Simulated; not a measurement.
All numbers below come from DFT PBE, scalar-relativistic, plane waves, PAW. All cells share a 420 eV cutoff and Γ-centred k meshes spaced at most about 0.3 Å⁻¹ (about 0.25 or finer for metals, 2π included). No spin polarisation in the final relaxations.

Temperature and zero-point effects are left out. All come from trial cells, and lower structures may exist.

Question: Order these relaxed structures of CuSn₃ by energy, lowest first, with the energy over the lowest of them.
A.

```
CELL_PARAMETERS angstrom
4.78003 0.00000 0.00000
0.00000 4.78003 0.00000
0.00000 0.00000 5.24200
ATOMIC_POSITIONS crystal
Cu 0.50000 0.50000 0.50000
Sn 0.00000 0.00000 0.00000
Sn 0.50000 0.00000 0.33430
Sn 0.00000 0.50000 0.66570
```

B.

```
CELL_PARAMETERS angstrom
3.30696 0.00000 0.00000
0.00000 3.30696 0.00000
0.00000 0.00000 8.56728
ATOMIC_POSITIONS crystal
Cu 0.50000 0.50000 0.00000
Sn 0.00000 0.00000 0.79871
Sn 0.00000 0.00000 0.20129
Sn 0.50000 0.50000 0.50000
```

Answer: B (0 meV/atom), A (119 meV/atom). Forms: B P4/mmm; A P-4m2. Counting all near atoms (those within 1.25 times the shortest distance at each site; a plus sign parts nearer from farther groups; a slash parts the counts of unlike sites): B has Cu 8+4, Sn 12/4+9; A has Cu 4, Sn 2+2/4. Even the lowest lies +0.11 eV/atom against the elements.

Cells relaxed within their symmetry can be saddle points. Some candidate types were left out of the draw beforehand, so a known form may be missing.

Time and hardware: of two of the runs behind this (PBE cell relaxation; inputs of 4 atoms), the shorter took 3.5 min of wall time and the longer 4.2 min, on one thread of Intel Xeon Platinum 8259CL (Skylake/Cascade Lake). Launch command: `dft run input.yaml --threads 1 --pin off --max-ram 2560MiB --backend cpu --events-out ev --progress --plain --runs-dir out`. The hosts were shared, and the program was a development build.
